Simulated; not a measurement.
All numbers below come from an electronic-structure code, DFT PBE, scalar-relativistic, plane waves, PAW. Settings: cutoff 420 eV, Γ-centred meshes spaced at most about 0.3 Å⁻¹, and about 0.25 Å⁻¹ or finer for metals (2π included), Gaussian smearing. No spin polarisation.

Temperature and zero-point effects are left out.

Problem. Which of these relaxed structures of Zn₂CdO₃ is the lowest in energy?
A.

```
Zn Cd O
1.0
    -1.68159    1.68159    7.25985
     1.68159   -1.68159    7.25985
     1.68159    1.68159   -7.25985
Zn Cd O
2 1 3
Direct
  0.82571 0.82571 0.00000
  0.17429 0.17429 0.00000
  0.50000 0.50000 0.00000
  0.40126 0.90126 0.50000
  0.09874 0.59874 0.50000
  0.75000 0.25000 0.50000
```

B.

```
Zn Cd O
1.0
     3.72526    0.00000    0.00000
     0.00000    3.72526    0.00000
     0.00000    0.00000    7.03460
Zn Cd O
2 1 3
Direct
  0.50000 0.50000 0.55822
  0.00000 0.00000 0.74790
  0.00000 0.00000 0.25781
  0.50000 0.00000 0.67992
  0.00000 0.50000 0.67992
  0.50000 0.50000 0.27281
```

C.

```
Zn Cd O
1.0
    -1.60544    1.60544    6.65850
     1.60544   -1.60544    6.65850
     1.60544    1.60544   -6.65850
Zn Cd O
2 1 3
Direct
  0.67101 0.67101 0.00000
  0.32899 0.32899 0.00000
  0.00000 0.00000 0.00000
  0.50000 0.50000 0.00000
  0.82515 0.82515 0.00000
  0.17485 0.17485 0.00000
```

Solution. A. The next of these, C, lies 142 meV/atom higher. Forms: A I-4m2; C I4/mmm; B P4mm. Counting O atoms around Cd and Zn (those within 1.25 times the shortest such distance or 1.15 times the sum of covalent radii, 1.27 where that leaves under three; a plus sign parts nearer from farther groups; the shortest distance is added where it exceeds 1.18 times the sum of covalent radii; a slash parts the counts of unlike sites): A has Zn 4, Cd 4; C has Zn 1+5, Cd 6; B has Zn 4/5, Cd 4 from 2.6 Å. All come from invented guesses. Shaken at random and relaxed again, A came back.

Weakly bound directions are ill-defined at this level, which has no dispersion term (P4mm), and this can change margins and order among such cells. Cells without such a test can be saddle points. Some structure types and database cells were kept out of the candidates from the start, so a known form may be missing.
